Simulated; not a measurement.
Structure optimisation: rhenium, A15

Computed with DFT, BLYP, plane waves (420 eV) with PAW, scalar-relativistic. The PAW files were generated under PBE, with cores re-solved for the functional.

k-point mesh 5×5×5, Fermi-Dirac smearing 0.1 eV, no spin polarisation. Cell and atoms relax.

Starting structure:

```yaml
crystal:
  lattice:
    - [4.9008704344, 0.0, 0.0]
    - [0.0, 4.9008704344, 0.0]
    - [0.0, 0.0, 4.9008704344]
  atoms:
    - { symbol: Re, position: [0.0, 0.0, 0.0] }
    - { symbol: Re, position: [0.5, 0.5, 0.5] }
    - { symbol: Re, position: [0.25, 0.0, 0.5] }
    - { symbol: Re, position: [0.75, 0.0, 0.5] }
    - { symbol: Re, position: [0.5, 0.25, 0.0] }
    - { symbol: Re, position: [0.5, 0.75, 0.0] }
    - { symbol: Re, position: [0.0, 0.5, 0.25] }
    - { symbol: Re, position: [0.0, 0.5, 0.75] }
hamiltonian:
  xc: blyp
  pseudopotentials:
    kind: paw
    paw:
      Re: "pseudopotentials/Re.paw"
basis:
  ecutwfc: 420
  fft_grid_basis: typed
kpoints:
  mp_grid: { grid: [5, 5, 5], shift: [0, 0, 0] }
magnetization:
  spin_polarized: false
scf:
  occupations: { method: fermi_dirac, width: 0.1 }
relax:
  max_steps: 60
  f_tol: 0.01
  cell: {}
output:
  write_density: true
  write_potential: true
  elf: true
  volumetric_format: npy
```

What cell does the relaxation end in?

Pm-3n with a = 5.018 Å; 15.79 Å³ per atom against 14.71 at the start (7.3 %).

How much energy does the relaxation gain?

81.6 meV per atom.

Time and hardware: the BLYP relaxation behind this (8 atoms in its input) took 9.7 s on 4 threads of Arm Neoverse V1, with a peak memory of 0.54 GiB. Launch command: `dft run input.yaml --threads 4 --pin off --max-ram 8192MiB --backend cpu --events-out ev --progress --plain --runs-dir out`. The host was shared, and the program was a development build.
